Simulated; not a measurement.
## Energy ranking of TaGe3W2 structures

Method: DFT PBE, scalar-relativistic, plane waves, PAW. Settings: cutoff 420 eV, Γ-centred meshes spaced at most about 0.3 Å⁻¹, and about 0.25 Å⁻¹ or finer for metals (2π included), Gaussian smearing. No spin polarisation.

Energies over the elements count from the elements' standard structures at the same level, with no fitted energy shifts.

These are static total energies at zero pressure. The comparison covers the computed candidates alone. The k mesh leaves some 4 meV/atom of noise in the energy of each metallic cell. Spin–orbit coupling, which can matter for Ta and W, is left out.

Invented guesses were relaxed alike, and ends that match in structure were merged. ΔE counts from the first row. Coordination counts Ge atoms around Ta and W (those within 1.25 times the shortest such distance or 1.15 times the sum of covalent radii, 1.27 where that leaves under three; the shortest distance is added where it exceeds 1.18 times the sum of covalent radii; a slash parts the counts of unlike sites). The ends were matched against large subsets of the Crystallography Open Database and the Materials Project, so a missing match doesn't prove that a structure is unreported.

```csv
#,reached from,type and space group,atoms,Å³/atom,coordination,ΔE (meV/atom),gap on mesh (eV),in databases
1,a cell proposed by chemical analogy,P6_3/mcm (No. 193),12,16.3,"Ta 6, W 6",0,0.00,no match
2,a cell proposed by chemical analogy,Cmmm (No. 65),6,19.0,"Ta 6, W 6",31,0.00,no match
3,a cell proposed by chemical analogy,P4/mmm (No. 123),6,16.6,"Ta 2, W 5",56,0.00,no match
4,a cell proposed by chemical analogy,Cmcm (No. 63),12,16.4,"Ta 7, W 7",119,0.00,no match
5,a cell proposed by chemical analogy,P4/mmm (No. 123),6,15.8,"Ta 8, W 8",147,0.00,no match
6,Zr2As3S type (P4mm),P4mm (No. 99),6,16.8,"Ta 4, W 5/8",149,0.00,no match
7,Mn3CoAs2 type (P-4m2),P-4m2 (No. 115),6,17.3,"Ta 4, W 7",212,0.00,no match
8,random cell,P6/mmm (No. 191),6,17.6,"Ta 6, W 6",678,0.00,no match
9,random cell,P4/mmm (No. 123),6,22.3,"Ta 6, W 2/8 from 3.5 Å",714,0.00,no match
10,random cell,P6/mmm (No. 191),6,30.1,"Ta 6, W 1",2172,0.00,no match
```

The lowest: Space group P6_3/mcm (No. 193), hexagonal, a = 5.426 Å, c = 7.681 Å. Around Ta lie 6 Ge at 2.66 Å and 6 W at 3.13 Å; Ge is surrounded by 4 W at 2.63 Å, 2 Ta at 2.66 Å and 6 Ge at 3.10–3.19 Å; W is surrounded by 6 Ge at 2.63 Å, 3 W at 3.13 Å and 3 Ta at 3.13 Å. Its energy over the elements is +0.12 eV/atom. It can't be a ground state, since the elements alone are lower. An observed structure of this formula, if there is one, may be missing.

```cif
data_structure
_symmetry_space_group_name_H-M 'P6_3/mcm'
_symmetry_Int_Tables_number 193
_cell_length_a 5.4259
_cell_length_b 5.4259
_cell_length_c 7.6811
_cell_angle_alpha 90.000
_cell_angle_beta 90.000
_cell_angle_gamma 120.000
_cell_volume 195.84
loop_
_atom_site_label
_atom_site_type_symbol
_atom_site_symmetry_multiplicity
_atom_site_Wyckoff_symbol
_atom_site_fract_x
_atom_site_fract_y
_atom_site_fract_z
_atom_site_occupancy
Ta1 Ta 2 b 0.00000 0.00000 0.50000 1
Ge1 Ge 6 g 0.33970 0.00000 0.25000 1
W1 W 4 d 0.66667 0.33333 0.50000 1
```

The second: Space group Cmmm (No. 65), orthorhombic, a = 5.469 Å, b = 9.531 Å, c = 4.362 Å. Around Ta lie 6 Ge at 2.73 Å and 4 W at 2.75 Å; Ge on a site of symmetry mmm has 2 Ta at 2.73 Å and 4 W at 2.75 Å; Ge on a site of symmetry m2m is surrounded by 4 W at 2.68 Å, 2 Ta at 2.73 Å and 3 Ge at 3.11–3.29 Å; W has 6 Ge at 2.68–2.75 Å, 2 W at 2.73 Å and 2 Ta at 2.75 Å. Counting Ge atoms around Ta and W, the first and the second both have Ta 6, W 6. Cells relaxed within their symmetry can be saddle points. Some types were kept out of the candidates beforehand, so the set may lack a known form.
